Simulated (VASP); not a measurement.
# TePt (F-43m) in VASP: equation of state

Aim: energy against volume of TePt in PBE, for its equilibrium volume and stiffness.

All numbers are computed with VASP 6.6.1; they aren't measurements. Logs are shortened: lines on timing, memory, paths and dates and some standing lists are left out, and cuts for length are marked.

## Step 1: The structure

The structure is cubic, space group F-43m (No. 216). The conventional cell has a = 6.490 Å, b = 6.490 Å, c = 6.490 Å, α = 90.00°, β = 90.00°, γ = 90.00°. Around Pt (site symmetry -43m) lie 4 Te at 2.81 Å. Te (site symmetry -43m) has 4 Pt at 2.81 Å as nearest neighbours.

Measurements of this composition are mostly on another form, of space group No. 166.

## Step 2: Equation of state, PBE, 32.12 Å³/atom (volume scaled by 0.94)

Input file INCAR:

```
SYSTEM = TePt
PREC = Accurate ; ENCUT = 520
EDIFF = 1E-7 ; ISMEAR = -1
SIGMA = 0.05 ; LREAL = .FALSE.
LASPH = .TRUE. ; NELM = 80
ALGO = Normal ; ISIF = 2
LWAVE = .FALSE. ; LCHARG = .FALSE.
GGA = PE ; NBANDS = 15
```

Input file KPOINTS:

```
regular mesh
0
G
  7 7 7
  0 0 0
```

Input file POSCAR:

```
TePt
1.0
    0.0000000000      3.1787986042      3.1787986042
    3.1787986042      0.0000000000      3.1787986042
    3.1787986042      3.1787986042      0.0000000000
Pt Te
1 1
Direct
    0.0000000000      0.0000000000      0.0000000000
    0.2500000000      0.2500000000      0.2500000000
```

Potentials or basis: VASP PAW PBE potentials, release 64 (Pt, Te).

Launch:

```
$ cat potpaw_PBE.64/Pt/POTCAR potpaw_PBE.64/Te/POTCAR > POTCAR
$ mpirun -np 1 vasp_std > vasp.out
```

OUTCAR:

```text
SYSTEM = TePt
   PREC = Accurate
   ENCUT = 520
   EDIFF = 1E-7
   ISMEAR = -1
   LREAL = .FALSE.
   LASPH = .TRUE.
   NELM = 80
   ISIF = 2
   GGA = PE

 Found     20 irreducible k-points:

 Following reciprocal coordinates:
            Coordinates               Weight
  0.000000  0.000000  0.000000      1.000000
  0.142857  0.000000  0.000000      8.000000
  0.285714  0.000000  0.000000      8.000000
  0.428571  0.000000  0.000000      8.000000
  0.142857  0.142857  0.000000      6.000000
  0.285714  0.142857  0.000000     24.000000
   k-points           NKPTS =     20   k-points in BZ     NKDIM =     20   number of bands    NBANDS=     15
   number of dos      NEDOS =    301   number of ions     NIONS =      2
   total plane-waves  NPLWV =  46656
   dimension x,y,z NGX =    36 NGY =   36 NGZ =   36
   dimension x,y,z NGXF=    72 NGYF=   72 NGZF=   72
   ions per type =               1   1
   NGX,Y,Z   is equivalent  to a cutoff of  13.31, 13.31, 13.31 a.u.
   NGXF,Y,Z  is equivalent  to a cutoff of  26.63, 26.63, 26.63 a.u.
 SYSTEM =  TePt
   PREC   = accura    normal or accurate (medium, high low for compatibility)
   ISTART =      0    job   : 0-new  1-cont  2-samecut
   ICHARG =      2    charge: 1-file 2-atom 10-const
   ISPIN  =      1    spin polarized calculation?
   LNONCOLLINEAR =      F non collinear calculations
   LSORBIT =      F    spin-orbit coupling
   LASPH  =      T    aspherical Exc in radial PAW
   ENCUT  =  520.0 eV  38.22 Ry    6.18 a.u.   8.36  8.36  8.36*2*pi/ulx,y,z
   NELM   =     80;   NELMIN=  2; NELMDL= -5     # of ELM steps
   EDIFF  = 0.1E-06   stopping-criterion for ELM
   LREAL  =      F    real-space projection
   EDIFFG = 0.1E-05   stopping-criterion for IOM
   NSW    =      0    number of steps for IOM
   IBRION =     -1    ionic relax: 0-MD 1-quasi-New 2-CG
   NFREE  =      0    steps in history (QN), initial steepest desc. (CG)
   ISIF   =      2    stress and relaxation
   ISYM   =      2    0-nonsym 1-usesym 2-fastsym
   POTIM  = 0.5000    time-step for ionic-motion
   TEBEG  =    0.0;   TEEND  =   0.0 temperature during run
   PSTRESS=    0.0 pullay stress
   NELECT =      16.0000    total number of electrons
   NUPDOWN=      -1.0000    fix difference up-down
   EMIN   =  10.00;   EMAX   =-10.00  energy-range for DOS
   EFERMI =   0.00;   METHOD = LEGACY
   ISMEAR =    -1;   SIGMA  =   0.05  broadening in eV -4-tet -1-fermi 0-gaus
   EFERMI_NEDOS =   21; number of points for ismear=-14 and -15
   IALGO  =     38    algorithm
   IMIX   =      4    mixing-type and parameters
     AMIX     =   0.40;   BMIX     =  1.00
     AMIX_MAG =   1.60;   BMIX_MAG =  1.00
  volume/ion in A,a.u.               =      32.12       216.76
  Fermi-wavevector in a.u.,A,eV,Ry     =   1.030011  1.946438 14.434726  1.060922
  Thomas-Fermi vector in A             =   2.164087
   LORBIT       =      0    0 simple, 1 ext, 2 COOP (PROOUT), +10 PAW based schemes
   GGA     = PE    functional components
   LHFCALC =     F    Hartree Fock is set to
   AEXX    =    0.0000 exact exchange contribution
   IVDW    =     0    specifies the selected vdW correction
   LEPSILON=     F    determine dielectric tensor
   LRPA    =     F    only Hartree local field effects (RPA)
 non-spin polarized calculation
  energy-cutoff  :      520.00
  volume of cell :       64.24
 maximum number of plane-waves:      1759
 NGX is ok and might be reduce to    36
   NGX = 17   NGY = 17   NGZ = 17

 number of electron      15.9999999 magnetization

 Free energy of the ion-electron system (eV)
  ---------------------------------------------------
  ext. energy  EPLUGINS =         0.00000000
  ---------------------------------------------------
  free energy    TOTEN  =        -9.15193704 eV

  energy without entropy =       -9.13637702  energy(sigma->0) =       -9.14415703

 E-fermi :   4.2945     XC(G=0):  -9.0260

 val. band max:        4.2540812832   @ k =  -0.2857   0.1429   0.0000
 cond. band min:       4.3729512132   @ k =   0.2857   0.2857   0.0000
 fundamental gap:      0.1188699300
 Fermi energy:         4.2945304324

 k-point     1 :       0.0000    0.0000    0.0000
  band No.  band energies     occupation
      1      -7.6212      2.00000
      2       0.2796      2.00000
      3       0.2796      2.00000
      4       0.2796      2.00000
      5       2.0789      2.00000
      6       2.0789      2.00000
      7       5.4011      0.00000
      8       6.2521      0.00000
      9       6.2521      0.00000
     10       6.2521      0.00000
     11       9.8365      0.00000
     12       9.8365      0.00000
     13       9.8365      0.00000
     14      12.3183      0.00000
     15      15.1989      0.00000

 k-point     2 :       0.1429    0.0000    0.0000
  band No.  band energies     occupation
      1      -7.5192      2.00000
      2       0.1311      2.00000
      3       0.3302      2.00000
      4       0.3302      2.00000
      5       2.0655      2.00000
      6       2.0655      2.00000
      7       4.6305      0.00241
      8       5.9841      0.00000
      9       5.9841      0.00000
     10       6.5712      0.00000
     11       9.7014      0.00000
     12      10.1460      0.00000
     13      10.1460      0.00000
     14      13.3472      0.00000
     15      14.2336      0.00000
[... 41 lines left out ...]
      3       0.3706      2.00000
      4       0.3706      2.00000
      5       2.0020      2.00000
      6       2.1131      2.00000
      7       4.6880      0.00076
      8       5.5630      0.00000
      9       5.5630      0.00000
     10       7.2057      0.00000
     11       8.9119      0.00000
     12      10.6122      0.00000
     13      10.6122      0.00000
     14      12.9828      0.00000
     15      14.0872      0.00000

 k-point     6 :       0.2857    0.1429    0.0000
  band No.  band energies     occupation
      1      -7.2852      2.00000
      2      -0.1771      2.00000
      3       0.4567      2.00000
      4       0.4857      2.00000
      5       1.9646      2.00000
      6       2.1410      2.00000
      7       3.7043      1.99999
      8       4.9949      0.00000
      9       5.0493      0.00000
     10       7.6281      0.00000
     11       9.1055      0.00000
     12      10.8986      0.00000
     13      11.2212      0.00000
     14      13.0797      0.00000
     15      14.7036      0.00000

 [... further k-points ...]

------------------------ aborting loop because EDIFF is reached ----------------------------------------

  FORCE on cell =-STRESS in cart. coord.  units (eV):
  Direction    XX          YY          ZZ          XY          YZ          ZX
  --------------------------------------------------------------------------------------
  -------------------------------------------------------------------------------------
  Total       -3.6014728     -3.6014728     -3.6014728     -0.0000000     -0.0000000      0.0000000
  in kB      -89.8197166    -89.8197166    -89.8197166     -0.0000000     -0.0000000      0.0000000
  external PRESSURE =     -89.8197166 kB  Pullay stress =       0.0000000 kB

 VOLUME and BASIS-vectors are now :
 -----------------------------------------------------------------------------
  energy-cutoff  :      520.00
  volume of cell :       64.24
      direct lattice vectors                 reciprocal lattice vectors
     0.000000000  3.178798604  3.178798604    -0.157292129  0.157292129  0.157292129
     3.178798604  0.000000000  3.178798604     0.157292129 -0.157292129  0.157292129
     3.178798604  3.178798604  0.000000000     0.157292129  0.157292129 -0.157292129

 POSITION                                       TOTAL-FORCE (eV/Angst)
 -----------------------------------------------------------------------------------
      0.00000      0.00000      0.00000         0.000000      0.000000      0.000000
      1.58940      1.58940      1.58940        -0.000000     -0.000000     -0.000000
 -----------------------------------------------------------------------------------
    total drift:                                0.000000      0.000000      0.000000

  FREE ENERGIE OF THE ION-ELECTRON SYSTEM (eV)
  ---------------------------------------------------
  free  energy   TOTEN  =        -9.1519370428 eV

  energy  without entropy=       -9.1363770209  energy(sigma->0) =       -9.14415703
```

It took 10 s on 1 thread of Intel Xeon 6975P-C (Granite Rapids), shared host; peak memory 0.21 GiB.

Results:

```
Free energy            : -9.1519 eV
Pressure               : -9.0 GPa
Band gap on the k mesh : none (metal or under the smearing width)
```

## Step 3: Equation of state, PBE, 32.80 Å³/atom (volume scaled by 0.96)

Input file INCAR:

```
SYSTEM = TePt
  PREC = Accurate
  ENCUT = 520
  EDIFF = 1E-7
  ISMEAR = -1
  SIGMA = 0.05
  LREAL = .False.
  LASPH = .True.
  NELM = 100
  ALGO = Normal
  ISIF = 2
  LWAVE = .False.
  LCHARG = .False.
  GGA = PE
  NBANDS = 15
```

Input file KPOINTS:

```
Automatic mesh
0
Gamma
  7 7 7
  0 0 0
```

Input file POSCAR:

```
TePt
1.0
    0.0000000000      3.2011852474      3.2011852474
    3.2011852474      0.0000000000      3.2011852474
    3.2011852474      3.2011852474      0.0000000000
Pt Te
1 1
Direct
    0.0000000000      0.0000000000      0.0000000000
    0.2500000000      0.2500000000      0.2500000000
```

Potentials or basis: VASP PAW PBE potentials, release 64 (Pt, Te).

Launch:

```
$ cat potpaw_PBE.64/Pt/POTCAR potpaw_PBE.64/Te/POTCAR > POTCAR
$ mpirun -np 1 vasp_std > vasp.out
```

Run time: 9.9 s. Hardware: 1 thread of Intel Xeon 6975P-C (Granite Rapids), shared host; peak memory 0.2 GiB.

Results (log left out):

| Item | Value |
| --- | --- |
| Free energy | -9.0727 eV |
| Pressure | -9.6 GPa |
| Band gap on the k mesh | none (metal or under the smearing width) |

## Step 4: Equation of state, PBE, 33.49 Å³/atom (volume scaled by 0.98)

Input file INCAR:

```
SYSTEM = TePt
PREC     = Accurate       ! precision mode
ENCUT    = 520            ! plane-wave cutoff, eV
EDIFF    = 1E-7           ! SCF threshold, eV
ISMEAR   = -1             ! smearing method
SIGMA    = 0.05           ! smearing width, eV
LREAL    = .False.        ! projectors in reciprocal space
LASPH    = .True.         ! aspherical terms in the spheres
NELM     = 100            ! most SCF steps
ALGO     = Normal         ! electronic algorithm
ISIF     = 2              ! what is computed and relaxed
LWAVE    = .False.        ! write WAVECAR
LCHARG   = .False.        ! write CHGCAR
GGA      = PE             ! functional
NBANDS   = 15             ! bands
```

KPOINTS is that of step 3.

Input file POSCAR:

```
TePt
1.0
    0.0000000000      3.2232630847      3.2232630847
    3.2232630847      0.0000000000      3.2232630847
    3.2232630847      3.2232630847      0.0000000000
Pt Te
1 1
Direct
    0.0000000000      0.0000000000      0.0000000000
    0.2500000000      0.2500000000      0.2500000000
```

Launch:

```
$ cat potpaw_PBE.64/Pt/POTCAR potpaw_PBE.64/Te/POTCAR > POTCAR
$ mpirun -np 1 vasp_std > vasp.out
```

Wall time 11 s (1 thread of Intel Xeon 6975P-C (Granite Rapids), shared host); peak memory 0.2 GiB.

The run converged. Its results:

```
Free energy            : -8.9885 eV
Pressure               : -10.2 GPa
Band gap on the k mesh : none (metal or under the smearing width)
```

## Step 5: Equation of state, PBE, 34.85 Å³/atom (volume scaled by 1.02)

Input file INCAR:

```
SYSTEM = TePt
ALGO = Normal
EDIFF = 1E-7
ENCUT = 520
GGA = PE
ISIF = 2
ISMEAR = -1
LASPH = .True.
LCHARG = .False.
LREAL = .False.
LWAVE = .False.
NBANDS = 15
NELM = 80
PREC = Accurate
SIGMA = 0.05
```

Input file KPOINTS:

```
k-points
0
Gamma
  7 7 7
  0 0 0
```

Input file POSCAR:

```
TePt
1.0
    0.0000000000      3.2665335243      3.2665335243
    3.2665335243      0.0000000000      3.2665335243
    3.2665335243      3.2665335243      0.0000000000
Pt Te
1 1
Direct
    0.0000000000      0.0000000000      0.0000000000
    0.2500000000      0.2500000000      0.2500000000
```

Potentials or basis: VASP PAW PBE potentials, release 64 (Pt, Te).

Launch:

```
$ cat potpaw_PBE.64/Pt/POTCAR potpaw_PBE.64/Te/POTCAR > POTCAR
$ mpirun -np 1 vasp_std > vasp.out
```

OUTCAR:

```text
SYSTEM = TePt
   EDIFF = 1E-7
   ENCUT = 520
   GGA = PE
   ISIF = 2
   ISMEAR = -1
   LASPH = .True.
   LREAL = .False.
   NELM = 80
   PREC = Accurate

 Found     20 irreducible k-points:

 Following reciprocal coordinates:
            Coordinates               Weight
  0.000000  0.000000  0.000000      1.000000
  0.142857  0.000000  0.000000      8.000000
  0.285714  0.000000  0.000000      8.000000
  0.428571  0.000000  0.000000      8.000000
  0.142857  0.142857  0.000000      6.000000
  0.285714  0.142857  0.000000     24.000000
   k-points           NKPTS =     20   k-points in BZ     NKDIM =     20   number of bands    NBANDS=     15
   number of dos      NEDOS =    301   number of ions     NIONS =      2
   total plane-waves  NPLWV =  46656
   dimension x,y,z NGX =    36 NGY =   36 NGZ =   36
   dimension x,y,z NGXF=    72 NGYF=   72 NGZF=   72
   ions per type =               1   1
   NGX,Y,Z   is equivalent  to a cutoff of  12.96, 12.96, 12.96 a.u.
   NGXF,Y,Z  is equivalent  to a cutoff of  25.91, 25.91, 25.91 a.u.
 SYSTEM =  TePt
   PREC   = accura    normal or accurate (medium, high low for compatibility)
   ISTART =      0    job   : 0-new  1-cont  2-samecut
   ICHARG =      2    charge: 1-file 2-atom 10-const
   ISPIN  =      1    spin polarized calculation?
   LNONCOLLINEAR =      F non collinear calculations
   LSORBIT =      F    spin-orbit coupling
   LASPH  =      T    aspherical Exc in radial PAW
   ENCUT  =  520.0 eV  38.22 Ry    6.18 a.u.   8.59  8.59  8.59*2*pi/ulx,y,z
   NELM   =     80;   NELMIN=  2; NELMDL= -5     # of ELM steps
[... 64 lines left out ...]
      8       5.1614      0.00000
      9       5.1614      0.00000
     10       5.1614      0.00000
     11       8.9758      0.00000
     12       8.9758      0.00000
     13       8.9758      0.00000
     14      11.3156      0.00000
[... 77 lines left out ...]
      2      -0.6010      2.00000
      3      -0.0052      2.00000
      4       0.0212      2.00000
      5       1.4126      2.00000
      6       1.5617      2.00000
      7       2.8656      1.99999
      8       4.0963      0.00001
      9       4.1288      0.00000
     10       6.4811      0.00000
     11       8.2219      0.00000
     12       9.9451      0.00000
     13      10.2134      0.00000
     14      12.0381      0.00000
     15      13.6635      0.00000

 [... further k-points ...]
[... 5 lines left out ...]
  --------------------------------------------------------------------------------------
  -------------------------------------------------------------------------------------
  Total       -4.7707912     -4.7707912     -4.7707912     -0.0000000     -0.0000000     -0.0000000
  in kB     -109.6502529   -109.6502529   -109.6502529     -0.0000000     -0.0000000     -0.0000000
  external PRESSURE =    -109.6502529 kB  Pullay stress =       0.0000000 kB

 VOLUME and BASIS-vectors are now :
 -----------------------------------------------------------------------------
  energy-cutoff  :      520.00
  volume of cell :       69.71
      direct lattice vectors                 reciprocal lattice vectors
     0.000000000  3.266533524  3.266533524    -0.153067463  0.153067463  0.153067463
     3.266533524  0.000000000  3.266533524     0.153067463 -0.153067463  0.153067463
     3.266533524  3.266533524  0.000000000     0.153067463  0.153067463 -0.153067463

 POSITION                                       TOTAL-FORCE (eV/Angst)
 -----------------------------------------------------------------------------------
      0.00000      0.00000      0.00000        -0.000000      0.000000     -0.000000
      1.63327      1.63327      1.63327         0.000000     -0.000000      0.000000
 -----------------------------------------------------------------------------------
    total drift:                               -0.000000     -0.000000     -0.000000

  FREE ENERGIE OF THE ION-ELECTRON SYSTEM (eV)
  ---------------------------------------------------
  free  energy   TOTEN  =        -8.8082584540 eV

  energy  without entropy=       -8.7903128771  energy(sigma->0) =       -8.79928567
```

stdout:

```text
POSCAR found type information on POSCAR PtTe
 POSCAR found :  2 types and       2 ions
 scaLAPACK will be used
 LDA part: xc-table for (Slater+PW92), standard interpolation
 POSCAR, INCAR and KPOINTS ok, starting setup
 FFT: planning ... GRIDC
 FFT: planning ... GRID_SOFT
 FFT: planning ... GRID
 WAVECAR not read
 entering main loop
```

Wall time 11 s (1 thread of Intel Xeon 6975P-C (Granite Rapids), shared host); peak memory 0.21 GiB.

What came out:

- Free energy: -8.8083 eV
- Pressure: -11.0 GPa
- Band gap on the k mesh: none (metal or under the smearing width)

## Step 6: Equation of state, PBE, 35.54 Å³/atom (volume scaled by 1.04)

Input file INCAR:

```
SYSTEM = TePt
PREC = Accurate
ENCUT = 520
EDIFF = 1E-7
ISMEAR = -1
SIGMA = 0.05
LREAL = .False.
LASPH = .True.
NELM = 100
ALGO = Normal
ISIF = 2
LWAVE = .False.
LCHARG = .False.
GGA = PE
NBANDS = 15
```

Input file KPOINTS:

```
regular mesh
0
Gamma
  7 7 7
  0 0 0
```

Input file POSCAR:

```
TePt
1.0
    0.0000000000      3.2877453753      3.2877453753
    3.2877453753      0.0000000000      3.2877453753
    3.2877453753      3.2877453753      0.0000000000
Pt Te
1 1
Direct
    0.0000000000      0.0000000000      0.0000000000
    0.2500000000      0.2500000000      0.2500000000
```

Potentials or basis: VASP PAW PBE potentials, release 64 (Pt, Te).

Launch:

```
$ cat potpaw_PBE.64/Pt/POTCAR potpaw_PBE.64/Te/POTCAR > POTCAR
$ mpirun -np 1 vasp_std > vasp.out
```

It took 11 s on 1 thread of Intel Xeon 6975P-C (Granite Rapids), shared host; peak memory 0.21 GiB.

The run converged. Its results:

| Item | Value |
| --- | --- |
| Free energy | -8.7137 eV |
| Pressure | -11.2 GPa |
| Band gap on the k mesh | none (metal or under the smearing width) |

## Step 7: Equation of state, PBE, 36.22 Å³/atom (volume scaled by 1.06)

Input file INCAR:

```
PREC = Accurate
ENCUT = 520
EDIFF = 1E-7
ISMEAR = -1
SIGMA = 0.05
LREAL = F
LASPH = T
NELM = 100
ALGO = Normal
ISIF = 2
LWAVE = F
LCHARG = F
GGA = PE
NBANDS = 15
```

Input file KPOINTS:

```
regular mesh
0
Gamma
  7 7 7
```

Input file POSCAR:

```
TePt
1.0
    0.0000000000      3.3086869933      3.3086869933
    3.3086869933      0.0000000000      3.3086869933
    3.3086869933      3.3086869933      0.0000000000
Pt Te
1 1
Direct
    0.0000000000      0.0000000000      0.0000000000
    0.2500000000      0.2500000000      0.2500000000
```

Launch:

```
$ cat potpaw_PBE.64/Pt/POTCAR potpaw_PBE.64/Te/POTCAR > POTCAR
$ mpirun -np 1 vasp_std > vasp.out
```

It took 11 s on 1 thread of Intel Xeon 6975P-C (Granite Rapids), shared host; peak memory 0.21 GiB.

Results (log left out):

| Property | Result |
| --- | --- |
| Free energy | -8.6170 eV |
| Pressure | -11.5 GPa |
| Band gap on the k mesh | none (metal or under the smearing width) |

## Step 8: Equation of state, PBE

Potentials or basis: VASP PAW PBE potentials, release 64 (Pt, Te).

This step only gathers the single runs of the series.

Results:

```
Equilibrium volume : outside the volumes run
```

Energy against volume, from the lowest point:
| volume (Å³/atom) | energy (meV/atom) |
| --- | --- |
| 32.121 | 0.00 |
| 32.804 | 39.72 |
| 33.488 | 81.97 |
| 34.171 | 126.33 |
| 34.855 | 172.44 |
| 35.538 | 219.94 |
| 36.222 | 268.56 |
